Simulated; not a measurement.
## A strain series on SrTe (rocksalt): uniaxial along z, other directions held

SrTe in the rocksalt structure, relaxed with r2SCAN in a plane-wave code, then strained (uniaxial along z, other directions held; changes of length per length, axes as in the cell below) with the atoms relaxed again within the symmetry that is left. It is cubic, Fm-3m (No. 225); conventional cell a = 6.706 Å, 37.69 Å³ an atom. Sr has 6 Te at 3.35 Å; Te has 6 Sr at 3.35 Å. Spin-unpolarised throughout; all numbers are computed.

```yaml
crystal:
  lattice:
    - [0.00000, 3.35276, 3.35276]
    - [3.35276, 0.00000, 3.35276]
    - [3.35276, 3.35276, 0.00000]
  atoms:
    - { symbol: Sr, position: [0.00000, 0.00000, 0.00000] }
    - { symbol: Te, position: [0.50000, 0.50000, 0.50000] }
```

Gaps are the least over each mesh (PBE 6×6×6, r2SCAN 6×6×6, HSE06 4×4×4 when unstrained) and the special points, which keep their unstrained names; stress is the change from the unstrained cell, compression positive.

```csv
strain (%),"gap, PBE (eV)","gap, r2SCAN (eV)","gap, HSE06 (eV)","edges, HSE06","stress along the strain, r2SCAN (GPa)","energy rise, r2SCAN (meV/atom)"
-5.51,1.541,1.933,2.265,Γ → X,+6.50,37.6
-2.71,1.671,2.068,2.394,Γ → X,+2.66,8.1
-0.97,1.737,2.136,2.460,Γ → X,+0.85,1.0
-0.5,1.753,2.153,2.476,Γ → X,+0.43,0.3
0.0,1.769,2.170,2.492,Γ → X,0.00,0.0
+5.0,1.873,2.271,2.605,Γ → X,-3.01,19.6
```

Between zero and the nearest strains the slope of the HSE06 gap against strain is +0.033 eV per percent for negative and +0.023 for positive strain.

Spin-orbit coupling is left out, which matters wherever the heavy atoms make up the band edges.

The meshes of the hybrids are coarse, so their gaps aren't converged to the digits shown.

Wall-clock times with 2 atoms in the input: PBE single point (6 runs), 1 to 3.7 s each; r2SCAN single point (6 runs), 2.9 to 8.1 s each; HSE06 single point (6 runs), 21 to 75 s each. They ran on 2 to 4 threads of Arm Neoverse V1 (where recorded). Each time covers all that its run computed. Some hosts were shared, so the times are rough. The program was a development build.
